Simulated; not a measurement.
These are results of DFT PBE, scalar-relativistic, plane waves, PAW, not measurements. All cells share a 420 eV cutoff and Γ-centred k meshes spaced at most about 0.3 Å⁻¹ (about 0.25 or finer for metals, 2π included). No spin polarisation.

The zero of energy is the elements' standard structures at the same level (Cl₂ as a molecule); no fitted shifts are applied.

These are static total energies at zero pressure. Only the structures computed here compete, so a lower one can exist. Weakly bound directions are ill-defined at this level, which has no dispersion term. Kohn–Sham gaps at this level usually fall short of measured ones.

A search for SiCl₅ gave 9 distinct relaxed structures. Coordination counts Cl atoms around Si (those within 1.25 times the shortest such distance or 1.15 times the sum of covalent radii, 1.27 where that leaves under three). Cells relaxed within their symmetry can be saddle points.

Task: Which structure of SiCl₅ came out lowest?

Result: The one with space group P-3m1 (No. 164), reached from: a cell proposed by chemical analogy. It has a = 7.572 Å, c = 10.510 Å, 43.5 Å³/atom, a gap of 2.91 eV on the mesh. Si is surrounded by 4 Cl at 2.03–2.04 Å; around Cl on a site of symmetry 3m lies 1 Cl at 2.00 Å; Cl on a site of symmetry m has 1 Si at 2.04 Å; around Cl on a second site of symmetry 3m lies 1 Si at 2.03 Å. Its energy over the elements is −1.086 eV/atom. Whether it is stable depends on the other phases of the system, which aren't compared here. An observed structure of this formula, if there is one, may be missing.

Space group P-3m1 (No. 164). a = 7.572 Å, b = 7.572 Å, c = 10.510 Å, α = 90.00°, β = 90.00°, γ = 120.00°
```tsv
atom	site	symmetry	x	y	z
Si	2d	3m.	0.6667	0.3333	0.2347
Cl	2c	3m.	0.0000	0.0000	0.0953
Cl	6i	.m.	0.5203	0.4797	0.3003
Cl	2d	3m.	0.6667	0.3333	0.0413
```

Task: How much higher is the Pm structure with 56.4 Å³/atom and coordination Si 4 (reached from: random cell)?

Result: 253 meV/atom. It has no gap on its mesh.

Task: How much higher is the P-62m structure with 33.8 Å³/atom and coordination Si 3 (reached from: random cell)?

Result: 0.72 eV/atom. It has no gap on its mesh.

Some types were kept out of the candidates beforehand, so the set may lack a known form.
